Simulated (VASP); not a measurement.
# TiTe₂: molecular dynamics with a monitored distance, by stops when the distance exceeds

TiTe₂, P-3m1 (no. 164), 12 atoms in the cell. PBE, molecular dynamics; PAW potentials Te, Ti (PBE set).

| Stops when the distance exceeds (Å) | Largest distance met (Å) | Steps run | Mean temperature (K) | Time (s) |
|---|---|---|---|---|
| 2.936 | 2.924 | 80 | 464 | 405 |
| 4.432 | 2.924 | 80 | 464 | 394 |

Limits: 240 fs of 12 atoms are too short for converged averages; the distance is that to the nearest periodic copy, which so small a cell caps.

## Input of the first row

INCAR:
```
GGA = PE ; PREC = Normal
ENCUT = 200 ; EDIFF = 1E-5
NELMIN = 4 ; NELM = 60
ALGO = Normal ; LREAL = Auto
LASPH = T ; ISMEAR = 0
SIGMA = 0.05 ; ISYM = 0
LWAVE = F ; LCHARG = F
IBRION = 0 ; NSW = 80
POTIM = 3.0 ; TEBEG = 600
TEEND = 600 ; ISIF = 2
MDALGO = 1 ; ANDERSEN_PROB = 0.05
RANDOM_SEED = 719562 0 0 ; VALUE_MAX = 2.936
VALUE_MIN = 1.385 ; KPAR = 2
```

KPOINTS:
```
k-points
0
Monkhorst-Pack
  2 2 2
```

ICONST:
```
R 1 10 7
```

POSCAR:
```
TiTe2
1.0
    7.5540000000      0.0000000000      0.0000000000
   -3.7770000000      6.5419559002      0.0000000000
    0.0000000000      0.0000000000      6.4980000000
Te Ti
8 4
Direct
    0.1666666667      0.3333333334      0.7372000000
    0.1666666667      0.8333333334      0.7372000000
    0.6666666666      0.3333333334      0.7372000000
    0.6666666666      0.8333333334      0.7372000000
    0.3333333334      0.1666666667      0.2628000000
    0.3333333334      0.6666666667      0.2628000000
    0.8333333333      0.1666666667      0.2628000000
    0.8333333333      0.6666666667      0.2628000000
    0.0000000000      0.0000000000      0.0000000000
    0.0000000000      0.5000000000      0.0000000000
    0.5000000000      0.0000000000      0.0000000000
    0.5000000000      0.5000000000      0.0000000000
```

Commands:
```
cat potpaw_PBE.64/Te/POTCAR potpaw_PBE.64/Ti/POTCAR > POTCAR
mpirun -np 2 vasp_std > vasp.out
```

Changes of the last row against the first:
```
- VALUE_MAX = 2.936
+ VALUE_MAX = 4.432
```

VASP 6.6.1 took 405 s on 2 cores (AMD EPYC 9R45 (Zen 5)), a shared host.
